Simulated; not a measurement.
**Two states of NiCl2**

```
Ni Cl
1.0
     5.65630    0.00000    0.00000
     0.00000    5.65630    0.00000
     0.00000    0.00000    3.71818
Ni Cl
2 4
Direct
  0.00000 0.00000 0.00000
  0.50000 0.50000 0.50000
  0.30400 0.30400 0.00000
  0.69600 0.69600 0.00000
  0.80400 0.19600 0.50000
  0.19600 0.80400 0.50000
```

Level: PBE; 420 eV; 4×4×6 Γ-centred mesh; gaussian occupations (width 0.0125 eV); the program, fixed geometry.

State A: Ni1 up, Ni2 up (collinear spin). State B: Ni1 down, Ni2 up (collinear spin).

Problem. Which state is lower, and how do they differ?

Solution. State B is lower by 45.0 meV an atom at zero smearing.

```csv
state,free energy (meV/atom),largest moment in a small sphere (μB),net moment (μB/cell),gap on mesh (eV),pressure (GPa),largest force (eV/Å)
A,45.0,1.53,4.00,0.11,-1.3,0.08
B,0.0,1.38,0.00,0.56,-2.3,0.08
```

Origin: a known structure type with other elements, at an estimated volume, so it need not be a known compound. Caveats: gaps of Fe, Co and Ni magnets come out low on these datasets.

Of two timed runs behind this (inputs of 6 atoms), the shorter took 60 s of wall time and the longer 3.4 min, on one thread (processor not recorded). The program was a development build.
